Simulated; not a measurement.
**Preparing CdSe (P6_3mc) as a host crystal**

Before any defect goes in: CdSe (P6_3mc) at rest, and how it screens a charge.

Main program and level: unnamed code; plane-wave PAW DFT, r2SCAN; relaxation of the host's cell and atoms; PAW set soft_1, in the first sound run; inputs show where later runs differ.

### 1. Set-up

The structure is hexagonal, space group P6_3mc (No. 186). Conventional cell: a = 4.300 Å, b = 4.300 Å, c = 7.000 Å, α = 90.00°, β = 90.00°, γ = 120.00°. Nearest to Cd lie 4 Se at 2.63 Å. Nearest to Se lie 4 Cd at 2.63 Å. Farther neighbours and most contacts between anions are not listed.

### 2. Host cell relaxation

Lattice and positions are set free, within the symmetry that the program keeps.

File cell/input.yaml:

```yaml
crystal:
  lattice:
    - [4.3, 0.0, 0.0]
    - [-2.15, 3.7239092, 0.0]
    - [0.0, 0.0, 7.0]
  atoms:
    - { symbol: Cd, position: [0.333333, 0.666667, 0.0] }
    - { symbol: Cd, position: [0.666667, 0.333333, 0.5] }
    - { symbol: Se, position: [0.333333, 0.666667, 0.376] }
    - { symbol: Se, position: [0.666667, 0.333333, 0.876] }
basis:
  ecutwfc: 500
  xc_grid: 2
hamiltonian:
  xc: r2scan
  pseudopotentials: { kind: paw, paw: { folder: soft_1 } }
kpoints:
  mp_grid: { grid: [8, 8, 4] }
scf:
  occupations: { method: fixed }
  max_iter: 100
relax:
  f_tol: 0.005
  max_steps: 60
  cell: {}
output:
  forces: true
  stress: true
checkpoint:
  write: "../cell.run"
  compress: false
  write_wavefunctions: false
  write_every: 100000
```

Started as:

```bash
$ dft run input.yaml --threads 32 --pin off --max-ram 56524MiB --backend cuda --events-out ev --progress --plain --runs-dir out --max-vram 78GiB
```

Numbers of over 12 decimals in the logs are rounded to 6 here.

The program printed:

```text
Warning: the atoms were moved onto the symmetric positions of the space group found under crystal.symmetry.tolerance 1.0e-5 (fractional; no operation is sought that the atoms, as they stand in a round [...]
Engine: dft, aarch64-unknown-linux-gnu
[...]
Pseudopotential: Cd, paw, valence charge 20, recommended cutoff 500 eV (meta_gga), soft_1/Cd.paw
Pseudopotential: Se, paw, valence charge 16, recommended cutoff 500 eV (meta_gga), soft_1/Se.paw
Functional definition: r2SCAN
[...]
Crystal: 4 atoms, lattice volume = 112.090 Å³
Basis set: ecut = 500 eV, 2827 PW (Γ), exchange–correlation on 64×64×108 points (8 copies of the dense FFT grid, shifted against one another)
Bands: 44, of which v1, the nominal top of the filled ones, is band 36 counted from 1 (35 counted from 0)
[...]
Space group: P63mc (ITA 186), of the structure as read, at distance tolerance 4.8e-5 Å
k-points: 30 of 256 (time reversal used)
[...]
SCF 4 converged in 7 iterations: F = -27495.823122 eV  dr2 = 7.39e-12
relax step   4: F+E_penalty+E_count = -27495.82312156 eV  Δ(F+E_penalty+E_count) = -1.172e-3 eV  max|allowed force component| = 5.865e-4 eV/Å  Δτ_max = 0.0000 Å  P = -0.031 GPa  Ω = 115.532 Å³  stress [...]
basis re-selected at this cell: Δ(F+E_penalty+E_count) = -1.172e-3 eV, ΔP = +0.002 GPa vs the last step (what re-selecting the basis moved, of the pressure what is left beyond the Pulay correction tha [...]
SCF converged after 7 iterations
Free energy (F): -27495.823122 eV
[...]
Fermi energy:    6.629441 eV
--- Per-component energies (eV) ---
[...]
--- Forces (eV/Å), atoms counted from 1 ---
[...]
--- Stress (GPa, compression-positive) ---
       -0.031590      -0.000000       0.000000
        0.000000      -0.031590      -0.000000
        0.000000      -0.000000      -0.029233
  P = ⅓ Tr σ = -0.0308 GPa (-0.308 kbar)
--- Band table (eV; the first three rows and the last of 30) ---
[...]
--- Relaxed structure (3 steps of the walk, 3 accepted, 1 SCFs on fresh bases) ---
[...]
```

The job ended after 2.8 s (1 × NVIDIA GB200 with 32 threads of Arm Neoverse V2, shared host; peak memory 1.1 GiB).

Step by step:

```csv
step,energy less that of the first step (eV),largest force component (eV/Å),pressure (GPa),volume (Å³)
1,0.0000,0.0087,1.63,112.09
2,-0.0124,0.0010,-0.61,116.88
3,-0.0156,0.0006,-0.03,115.53
4*,-0.0168,0.0006,-0.03,115.53
```

Relaxation steps marked * repeat the geometry before them on a plane-wave basis chosen anew for their cell, so energy and pressure can jump there.

```csv
"conventional cell, symmetrised",before,after,change
a (Å),4.300,4.341,+1.0 %
b (Å),4.300,4.341,+1.0 %
c (Å),7.000,7.080,+1.1 %
volume (Å³/atom),28.02,28.88,+3.1 %
```

This step gave:

```
pressure : -0.03080 GPa
```

The relaxation ends with a largest force component of 5.9e-4 eV/Å and a pressure of -0.03 GPa.

### 3. Dielectric tensors of the host

The response to a uniform electric field gives the electronic dielectric tensor.

This step: plane-wave PAW DFPT, PBEsol; dielectric tensors, Born charges and zone-centre modes of the host; PAW set soft_1.

File eps/input.yaml:

```yaml
crystal:
  lattice:
    - [4.3408983867, 0.0, 0.0]
    - [-2.1704491933, 3.7593282781, 0.0]
    - [0.0, 0.0, 7.0796634709]
  atoms:
    - { symbol: Cd, position: [0.3333333333, 0.6666666667, 5.72239e-05] }
    - { symbol: Cd, position: [0.6666666667, 0.3333333333, 0.5000572239] }
    - { symbol: Se, position: [0.3333333333, 0.6666666667, 0.3759427761] }
    - { symbol: Se, position: [0.6666666667, 0.3333333333, 0.8759427761] }
basis:
  ecutwfc: 420
hamiltonian:
  xc: pbesol
  pseudopotentials: { kind: paw, paw: { folder: soft_1 }, xc_functional: pbe }
kpoints:
  mp_grid: { grid: [6, 6, 4] }
scf:
  occupations: { method: fixed }
  max_iter: 100
phonons:
  method: dfpt
  dielectric: true
  rigid_motions: translations
```

The program printed:

```text
[...]
Crystal: 4 atoms, lattice volume = 115.532 Å³
Basis set: ecut = 420 eV, 2273 PW (Γ), exchange–correlation on 60×60×96 points (8 copies of the dense FFT grid, shifted against one another)
Bands: 44, of which v1, the nominal top of the filled ones, is band 36 counted from 1 (35 counted from 0)
[...]
k-points: 47 of 144 (irreducible under 2 space group operations, time reversal used)
[...]
SCF iter   1: F=—  HF=-27220.045816 eV  |F-HF|=—  |Δ(HF+E_count)|=         —  Δρ=4.88e-2  dr2=2.84e0  ethr=3.10e-3  ⟨swp⟩=4.4  Hψ=6277  notcnv=0  defer=279
[...]
SCF iter   5: F=-27218.920525 eV  HF=-27218.920525 eV  |F-HF|=2.02e-8  |Δ(HF+E_count)|=   2.58e-7  Δρ=2.46e-6  dr2=1.19e-8  ethr=2.59e-10
SCF 1 converged in 5 iterations: F = -27218.920525 eV  dr2 = 1.19e-8
[...]
WARN: field response: inside a basis, on 14×14×8 points, no mesh in reach settles it: take ε∞, Z* and everything formed from them with what they may err, as stated (eps_inf_uncertainty, zstar_uncertai [...]
WARN: field response: ε∞ stands inside a basis, on 14×14×8 points; the force constants stand on the 6×6×4 k-mesh, whose period is 7.67 times the interband length at k = (0.0000, 0.0000, 0.0000), direc [...]
SCF converged after 11 iterations
Free energy (F): -27218.950213 eV
[...]
Fermi energy:    6.795689 eV
[...]
--- Band table (eV; the first three rows and the last of 47) ---
[...]
--- Phonons (Γ-DFPT): 4 representative perturbations + reference (Σ response iterations 23) ---
  k mesh reduced under 2 symmetry operations, with k and −k counted as one. Each operation leaves every solved perturbation unchanged. A smaller set is not considered because the run solves the response to a homogeneous field
  ASR residual: 1.229e-5 → 0.000e0 eV/Å²; symmetrization residual: 2.953e-9 eV/Å²
  ASR residual per site (eV/Å²): 9.10e-6 9.10e-6 1.23e-5 1.23e-5
  Γ frequencies (cm⁻¹): 0.00 0.00 0.00 35.46 35.46 118.72 156.64 161.06 161.06 163.00 163.00 176.09
  ε∞ (high-frequency dielectric tensor):
        8.024589     0.000000     0.000000
       -0.000000     8.024589     0.000000
        0.000000     0.000000     8.092318
  ε⁰ (static dielectric tensor: ions relaxed, cell fixed):
       11.427283     0.000000     0.000000
       -0.000000    11.427283     0.000000
        0.000000     0.000000    12.092609
  ε⁰ − ε∞ (ionic part):
        3.402694     0.000000     0.000000
        0.000000     3.402694     0.000000
        0.000000     0.000000     4.000291
  softest optical mode at Γ: 35.46 cm⁻¹; the repairs (sum rule, projections) moved no ω² at Γ by more than (0.21 cm⁻¹)²
  Born effective charges Z* (e; rows j = field, columns β = displacement):
    site 0:
         2.19236    0.00000    0.00000
         0.00000    2.19236    0.00000
        -0.00000    0.00000    2.31190
    site 1:
         2.19236    0.00000    0.00000
        -0.00000    2.19236    0.00000
        -0.00000    0.00000    2.31190
    site 2:
        -2.19236   -0.00000   -0.00000
        -0.00000   -2.19236   -0.00000
        -0.00000   -0.00000   -2.31190
    site 3:
        -2.19236   -0.00000    0.00000
        -0.00000   -2.19236   -0.00000
         0.00000   -0.00000   -2.31190
  Z* charge neutrality: 1.431e-2 e pre-enforcement
  solved inside a basis spanned on kpoints, on 14×14×8 k-points transformed towards the longest dipole, which do not settle them: ε∞ is read to err by 1.0e-1, Z* by 1.0e-1 e (field_mesh: kpoints solves on kpoints); Z* is corrected for what the basis lacks
  optical modes at Γ without the LO–TO term, one row a degenerate level:
      ω (cm⁻¹)  modes    IR ((D/Å)²/amu)
         35.46      2             0.0000
        118.72      1             0.0000
        156.64      1             5.3168
        161.06      2             9.5623
        163.00      2             0.0000
        176.09      1             0.0000
  optical modes at Γ + LO–TO along q̂ = [1.0000, 0.0000, 0.0000]:
      ω (cm⁻¹)  modes    IR ((D/Å)²/amu)
         35.46      2             0.0000
        118.72      1             0.0000
        156.64      1             5.3168
        161.06      1             4.7812
        163.00      2             0.0000
        176.09      1             0.0000
        192.20      1             4.7812
  optical modes at Γ + LO–TO along q̂ = [0.0000, 1.0000, 0.0000]:
      ω (cm⁻¹)  modes    IR ((D/Å)²/amu)
         35.46      2             0.0000
        118.72      1             0.0000
        156.64      1             5.3168
        161.06      1             4.7812
        163.00      2             0.0000
        176.09      1             0.0000
        192.20      1             4.7812
  optical modes at Γ + LO–TO along q̂ = [0.0000, 0.0000, 1.0000]:
      ω (cm⁻¹)  modes    IR ((D/Å)²/amu)
         35.46      2             0.0000
        118.72      1             0.0000
        161.06      2             9.5623
        163.00      2             0.0000
        176.09      1             0.0000
        191.48      1             5.3168
[...]
```

Wall time 17 s (1 × NVIDIA GB200 with 32 threads); peak memory 5.4 GiB.

Electronic dielectric tensor:

```
8.02 0.00 0.00
0.00 8.02 0.00
0.00 0.00 8.09
```

Static dielectric tensor:

```
11.43  0.00  0.00
 0.00 11.43  0.00
 0.00  0.00 12.09
```

The principal values of the electronic dielectric tensor are 8.02, 8.02 and 8.09. The principal values of the static dielectric tensor are 11.43, 11.43 and 12.09.

### 4. Primitive cell on a dense mesh

A dense mesh gives the host's converged energy, against which the supercell's sampling is tested.

This step: plane-wave PAW DFT, r2SCAN; single point of the host's primitive cell on a dense mesh; PAW set soft_1.

File dense/input.yaml:

```yaml
crystal:
  lattice:
    - [4.3408983867, 0.0, 0.0]
    - [-2.1704491933, 3.7593282781, 0.0]
    - [0.0, 0.0, 7.0796634709]
  atoms:
    - { symbol: Cd, position: [0.3333333333, 0.6666666667, 5.72239e-05] }
    - { symbol: Cd, position: [0.6666666667, 0.3333333333, 0.5000572239] }
    - { symbol: Se, position: [0.3333333333, 0.6666666667, 0.3759427761] }
    - { symbol: Se, position: [0.6666666667, 0.3333333333, 0.8759427761] }
basis:
  ecutwfc: 500
  xc_grid: 2
hamiltonian:
  xc: r2scan
  pseudopotentials: { kind: paw, paw: { folder: soft_1 } }
kpoints:
  mp_grid: { grid: [8, 8, 4] }
scf:
  occupations: { method: fermi_dirac, width: 0.01 }
  max_iter: 80
```

The program printed:

```text
[...]
Crystal: 4 atoms, lattice volume = 115.532 Å³
Basis set: ecut = 500 eV, 2875 PW (Γ), exchange–correlation on 64×64×108 points (8 copies of the dense FFT grid, shifted against one another)
Bands: 41, of which v1, the nominal top of the filled ones, is band 36 counted from 1 (35 counted from 0)
[...]
k-points: 30 of 256 (time reversal used)
[...]
SCF iter   2: F=—  HF=-27495.862948 eV  |F-HF|=—  |Δ(HF+E_count)|=   7.36e-1  Δρ=2.04e-2  dr2=3.36e-1  dr2_τ=2.87e-2  ethr=3.10e-3  ⟨swp⟩=3.0  Hψ=2160  notcnv=0  defer=30
[...]
SCF iter   7: F=—  HF=-27495.823119 eV  |F-HF|=—  |Δ(HF+E_count)|=   1.40e-3  Δρ=4.62e-5  dr2=2.61e-6  dr2_τ=4.06e-8  ethr=9.57e-8  ⟨swp⟩=2.0  Hψ=1809  notcnv=0  defer=30
SCF iter   8: F=-27495.823122 eV  HF=-27495.823121 eV  |F-HF|=5.91e-8  |Δ(HF+E_count)|=   2.17e-6  Δρ=8.07e-6  dr2=9.30e-8  dr2_τ=3.31e-9  ethr=1.60e-10  ⟨swp⟩=2.0  Hψ=3450  notcnv=0
SCF 1 converged in 8 iterations: F = -27495.823122 eV  dr2 = 9.30e-8
[...]
SCF converged after 8 iterations
Free energy (F): -27495.823122 eV
[...]
Fermi energy:    7.181609 eV
[...]
```

Elapsed: 1.1 s, on 1 × NVIDIA GB200 with 32 threads; peak memory 1 GiB.

### 5. Self-consistent run

This step: plane-wave PAW DFT, r2SCAN; single point of the defect-free supercell, a test of its k-points; PAW set soft_1.

System of this step: CdSe (P6_3mc). The cell holds 72 atoms: 36 Cd and 36 Se. Cell: a = 13.023 Å, b = 13.023 Å, c = 14.159 Å, α = 90.0°, β = 90.0°, γ = 120.0°.

File pristine.sampling/input.yaml:

```yaml
crystal:
  lattice:
    - [13.02269516, 0.0, 0.0]
    - [-6.51134758, 11.2779848343, 0.0]
    - [0.0, 0.0, 14.1593269417]
  atoms:
    - { symbol: Cd, position: [0.1111111111, 0.2222222222, 2.8612e-05] }
    - { symbol: Cd, position: [0.2222222222, 0.1111111111, 0.250028612] }
    - { symbol: Se, position: [0.1111111111, 0.2222222222, 0.187971388] }
    - { symbol: Se, position: [0.2222222222, 0.1111111111, 0.437971388] }
    - { symbol: Cd, position: [0.1111111111, 0.2222222222, 0.500028612] }
    - { symbol: Cd, position: [0.2222222222, 0.1111111111, 0.7500286119] }
    - { symbol: Se, position: [0.1111111111, 0.2222222222, 0.687971388] }
    - { symbol: Se, position: [0.2222222222, 0.1111111111, 0.937971388] }
    - { symbol: Cd, position: [0.1111111111, 0.5555555556, 2.8612e-05] }
    - { symbol: Cd, position: [0.2222222222, 0.4444444444, 0.250028612] }
    - { symbol: Se, position: [0.1111111111, 0.5555555556, 0.187971388] }
    - { symbol: Se, position: [0.2222222222, 0.4444444444, 0.437971388] }
    - { symbol: Cd, position: [0.1111111111, 0.5555555556, 0.500028612] }
    - { symbol: Cd, position: [0.2222222222, 0.4444444444, 0.7500286119] }
    - { symbol: Se, position: [0.1111111111, 0.5555555556, 0.687971388] }
    - { symbol: Se, position: [0.2222222222, 0.4444444444, 0.937971388] }
    - { symbol: Cd, position: [0.1111111111, 0.8888888889, 2.8612e-05] }
    - { symbol: Cd, position: [0.2222222222, 0.7777777778, 0.250028612] }
    - { symbol: Se, position: [0.1111111111, 0.8888888889, 0.187971388] }
    - { symbol: Se, position: [0.2222222222, 0.7777777778, 0.437971388] }
    - { symbol: Cd, position: [0.1111111111, 0.8888888889, 0.500028612] }
    - { symbol: Cd, position: [0.2222222222, 0.7777777778, 0.7500286119] }
    - { symbol: Se, position: [0.1111111111, 0.8888888889, 0.687971388] }
    - { symbol: Se, position: [0.2222222222, 0.7777777778, 0.937971388] }
    - { symbol: Cd, position: [0.4444444444, 0.2222222222, 2.8612e-05] }
    - { symbol: Cd, position: [0.5555555556, 0.1111111111, 0.250028612] }
    - { symbol: Se, position: [0.4444444444, 0.2222222222, 0.187971388] }
    - { symbol: Se, position: [0.5555555556, 0.1111111111, 0.437971388] }
    - { symbol: Cd, position: [0.4444444444, 0.2222222222, 0.500028612] }
    - { symbol: Cd, position: [0.5555555556, 0.1111111111, 0.7500286119] }
    - { symbol: Se, position: [0.4444444444, 0.2222222222, 0.687971388] }
    - { symbol: Se, position: [0.5555555556, 0.1111111111, 0.937971388] }
    - { symbol: Cd, position: [0.4444444444, 0.5555555556, 2.8612e-05] }
    - { symbol: Cd, position: [0.5555555556, 0.4444444444, 0.250028612] }
    - { symbol: Se, position: [0.4444444444, 0.5555555556, 0.187971388] }
    - { symbol: Se, position: [0.5555555556, 0.4444444444, 0.437971388] }
    - { symbol: Cd, position: [0.4444444444, 0.5555555556, 0.500028612] }
    - { symbol: Cd, position: [0.5555555556, 0.4444444444, 0.7500286119] }
    - { symbol: Se, position: [0.4444444444, 0.5555555556, 0.687971388] }
    - { symbol: Se, position: [0.5555555556, 0.4444444444, 0.937971388] }
    - { symbol: Cd, position: [0.4444444444, 0.8888888889, 2.8612e-05] }
    - { symbol: Cd, position: [0.5555555556, 0.7777777778, 0.250028612] }
    - { symbol: Se, position: [0.4444444444, 0.8888888889, 0.187971388] }
    - { symbol: Se, position: [0.5555555556, 0.7777777778, 0.437971388] }
    - { symbol: Cd, position: [0.4444444444, 0.8888888889, 0.500028612] }
    - { symbol: Cd, position: [0.5555555556, 0.7777777778, 0.7500286119] }
    - { symbol: Se, position: [0.4444444444, 0.8888888889, 0.687971388] }
    - { symbol: Se, position: [0.5555555556, 0.7777777778, 0.937971388] }
    - { symbol: Cd, position: [0.7777777778, 0.2222222222, 2.8612e-05] }
    - { symbol: Cd, position: [0.8888888889, 0.1111111111, 0.250028612] }
    - { symbol: Se, position: [0.7777777778, 0.2222222222, 0.187971388] }
    - { symbol: Se, position: [0.8888888889, 0.1111111111, 0.437971388] }
    - { symbol: Cd, position: [0.7777777778, 0.2222222222, 0.500028612] }
    - { symbol: Cd, position: [0.8888888889, 0.1111111111, 0.7500286119] }
    - { symbol: Se, position: [0.7777777778, 0.2222222222, 0.687971388] }
    - { symbol: Se, position: [0.8888888889, 0.1111111111, 0.937971388] }
    - { symbol: Cd, position: [0.7777777778, 0.5555555556, 2.8612e-05] }
    - { symbol: Cd, position: [0.8888888889, 0.4444444444, 0.250028612] }
    - { symbol: Se, position: [0.7777777778, 0.5555555556, 0.187971388] }
    - { symbol: Se, position: [0.8888888889, 0.4444444444, 0.437971388] }
    - { symbol: Cd, position: [0.7777777778, 0.5555555556, 0.500028612] }
    - { symbol: Cd, position: [0.8888888889, 0.4444444444, 0.7500286119] }
    - { symbol: Se, position: [0.7777777778, 0.5555555556, 0.687971388] }
    - { symbol: Se, position: [0.8888888889, 0.4444444444, 0.937971388] }
    - { symbol: Cd, position: [0.7777777778, 0.8888888889, 2.8612e-05] }
    - { symbol: Cd, position: [0.8888888889, 0.7777777778, 0.250028612] }
    - { symbol: Se, position: [0.7777777778, 0.8888888889, 0.187971388] }
    - { symbol: Se, position: [0.8888888889, 0.7777777778, 0.437971388] }
    - { symbol: Cd, position: [0.7777777778, 0.8888888889, 0.500028612] }
    - { symbol: Cd, position: [0.8888888889, 0.7777777778, 0.7500286119] }
    - { symbol: Se, position: [0.7777777778, 0.8888888889, 0.687971388] }
    - { symbol: Se, position: [0.8888888889, 0.7777777778, 0.937971388] }
basis:
  ecutwfc: 500
  xc_grid: 2
hamiltonian:
  xc: r2scan
  pseudopotentials: { kind: paw, paw: { folder: soft_1 } }
kpoints:
  mp_grid: { grid: [1, 1, 1], shift: [0.25, 0.25, 0.25] }
scf:
  occupations: { method: fermi_dirac, width: 0.01 }
  max_iter: 80
```

The program printed:

```text
[...]
Crystal: 72 atoms, lattice volume = 2079.577 Å³
Basis set: ecut = 500 eV, 52785 PW (Γ), exchange–correlation on 192×192×216 points (8 copies of the dense FFT grid, shifted against one another)
Bands: 720, of which v1, the nominal top of the filled ones, is band 648 counted from 1 (647 counted from 0)
[...]
k-points: 1
[...]
SCF iter   2: F=—  HF=-494926.615308 eV  |F-HF|=—  |Δ(HF+E_count)|=    1.34e1  Δρ=2.05e-2  dr2=6.21e0  dr2_τ=5.13e-1  ethr=3.10e-3  ⟨swp⟩=3.0  Hψ=1157  notcnv=0  defer=68
[...]
SCF iter   8: F=—  HF=-494925.805735 eV  |F-HF|=—  |Δ(HF+E_count)|=   1.66e-2  Δρ=8.69e-6  dr2=1.99e-6  dr2_τ=7.34e-8  ethr=4.06e-9  ⟨swp⟩=2.0  Hψ=1156  notcnv=0  defer=68
SCF iter   9: F=-494925.805737 eV  HF=-494925.805737 eV  |F-HF|=4.54e-9  |Δ(HF+E_count)|=   1.81e-6  Δρ=2.04e-6  dr2=1.03e-7  dr2_τ=1.33e-9  ethr=7.72e-11  ⟨swp⟩=3.0  Hψ=1866  notcnv=0
SCF 1 converged in 9 iterations: F = -494925.805737 eV  dr2 = 1.03e-7
[...]
SCF converged after 9 iterations
Free energy (F): -494925.805737 eV
[...]
Fermi energy:    7.674396 eV
[...]
```

Run time: 2.1 s. Hardware: 1 × NVIDIA GB200 with 32 threads; peak memory 1.5 GiB; 5.2 s of CPU time.

This step gave:

```
energy over dense mesh : -0.01374 eV/atom
```

[end of part 1 of 2]

[Logs are printed without paths, hosts, clocks, repeated set-up lines and the standing remarks that a program may print on its own settings, such as how far it seeks lower states.]

[Hosts, paths, dates, database ids (printed as entryN), source tags and the programs' standing remarks are cut or masked in the printed files.]

[Runs of the host that timed out are not shown.]

[For some hosts the program warned that the k-mesh of the response run may be too coarse for force constants and the static dielectric constant; such warnings are not always shown.]
